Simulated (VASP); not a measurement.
Te2Pb:

```
CELL_PARAMETERS angstrom
2.16819 1.25180 6.10155
-2.16819 1.25180 6.10155
0.00000 -2.50361 6.10155
ATOMIC_POSITIONS crystal
Pb 0.99875 0.99875 0.99875
Te 0.44080 0.44080 0.44080
Te 0.22712 0.22712 0.22712
```

The cell was built by a generator and needn't be a form met in nature.

Base run:

```yaml
Program: VASP 6.6.1
Functional: r2SCAN
Potentials_or_basis: VASP PAW PBE potentials, release 64 (Pb_d, Te)
Cutoff: 520 eV
k_mesh: 6 × 6 × 6
Occupations: fermi-dirac, width 0.02 eV
Spin: no spin polarisation
```

Its results: band gap on the k mesh none (metal or under the smearing width); pressure 0.9 GPa.

**Question.** The run is repeated on the same cell with these changes: functional from r2SCAN to PBE; further incar settings from ALGO = Normal; EDIFF = 1e-06; NBANDS = 20 to ALGO = Fast; EDIFF = 1e-07; NBANDS = 20. What comes out?

**Answer.** Band gap on the k mesh none (metal or under the smearing width); pressure 1.5 GPa.

Caveats: the PAW data sets were made with another functional, which shifts forces and pressure a little (some runs).

Wall time of the runs with 3 atoms in the input: PBE single point, 1.8 min; r2SCAN single point, 4.8 min. They ran on one MPI rank of Intel Xeon Platinum 8488C (Sapphire Rapids). Launch command: `mpirun -np 1 vasp_std > vasp.out`. Each time covers all that its run computed. The hosts were shared with other jobs, which can slow a run.
